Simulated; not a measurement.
**Na3P: from the listed structure to its properties**

The task here is to estimate one member of a computed series from the others.

Computed with an electronic-structure code (DFT PBEsol, scalar-relativistic, plane waves, PAW, unless a step's input says otherwise).

## The starting structure

The structure is cubic, space group Fm-3m (No. 225). Conventional cell: a = 7.031 Å, b = 7.031 Å, c = 7.031 Å, α = 90.00°, β = 90.00°, γ = 90.00°. Around Na (site symmetry m-3m) lie 8 Na at 3.04 Å. Around Na (site symmetry -43m) lie 4 Na at 3.04 Å and 4 P at 3.04 Å. P (site symmetry m-3m) has 8 Na at 3.04 Å as nearest neighbours.

Structure file:

```xyz
4
Lattice="0.0000 3.5157 3.5157 3.5157 0.0000 3.5157 3.5157 3.5157 0.0000" Properties=species:S:1:pos:R:3 pbc="T T T"
Na    3.5157    3.5157    3.5157
Na    1.7579    1.7579    1.7579
Na    5.2736    5.2736    5.2736
P     0.0000    0.0000    0.0000
```

The first run:

(A quick probe on a coarse mesh, which set the mesh and smearing, is not shown.)

File input.yaml:

```yaml
crystal:
  lattice:
    - [0.0, 3.51574403, 3.51574403]
    - [3.51574403, 0.0, 3.51574403]
    - [3.51574403, 3.51574403, 0.0]
  atoms:
    - { symbol: Na, position: [0.5, 0.5, 0.5] }
    - { symbol: Na, position: [0.25, 0.25, 0.25] }
    - { symbol: Na, position: [0.75, 0.75, 0.75] }
    - { symbol: P, position: [0.0, 0.0, 0.0] }
basis:
  ecutwfc: 420
kpoints:
  mp_grid: { grid: [10, 10, 10] }
hamiltonian:
  xc: pbesol
scf:
  occupations: { method: gaussian, width: 0.02 }
output:
  forces: true
  stress: true
  eigenvalues: true
  write_density: true
  write_potential: true
  elf: true
  volumetric_format: npy
relax:
  adjacent_minimum: "off"
  f_tol: 0.005
  max_steps: 80
  cell: { stress_tol: 0.05 }
```

Run with:

```
dft run input.yaml --threads 2 --pin off --max-ram 5120MiB --backend cpu --events-out ev --progress --plain --runs-dir out
```

Among the steps run: Relaxing cell and atoms; Point at V/V0 = 0.97; Volume × 1.03; Volume × 0.94; Volume × 1.06; Point at V/V0 = 0.91; The cell scaled to 1.10 of its volume; The cell scaled to 0.88 of its volume.

One table of the session follows, with a row left open; its other results are not shown here.

It belongs to the step «Energy against volume». 

| volume (Å³/atom) | energy above the lowest point (meV/atom) | pressure (GPa) | gap on the mesh (eV) |
| --- | --- | --- | --- |
| 18.244 | 33.6 | 4.80 | 1.23 |
| 18.866 | 18.0 | 3.31 | 1.07 |
| 19.488 | 7.7 | 2.04 | 0.91 |
| 20.110 | 1.9 | 0.96 | 0.77 |
| 20.732 | 0.0 | 0.04 | 0.64 |
| 21.354 | 1.4 | -0.75 | 0.53 |
| 21.976 | ? | ? | ? |
| 22.805 | 15.1 | -2.17 | 0.28 |

Q: Estimate the row for volume (Å³/atom) = 21.976 from the others.

Worked estimate for «energy above the lowest point (meV/atom)». A straight line through the neighbours (21.354, 1.4) and (22.805, 15.1) gives 1.4 + (15.1 − 1.4) × (21.976 − 21.354) / (22.805 − 21.354) = 7.3; a parabola fitted to 3 rows on both sides gives 5.5.

As computed: energy above the lowest point (meV/atom): 5.7; pressure (GPa): -1.42; gap on the mesh (eV): 0.42. In «energy above the lowest point (meV/atom)» the line misses by +1.6 and the parabola by -0.2.

Wall-clock times with 4 atoms in the input, where recorded: PBEsol single point (8 runs), 0.66 to 1.9 s each; PBEsol cell relaxation, 7.8 s. They ran on 2 threads of Intel Xeon Platinum 8488C (Sapphire Rapids). This isn't a like-for-like benchmark. The hosts were shared with other jobs. The program was a development build.
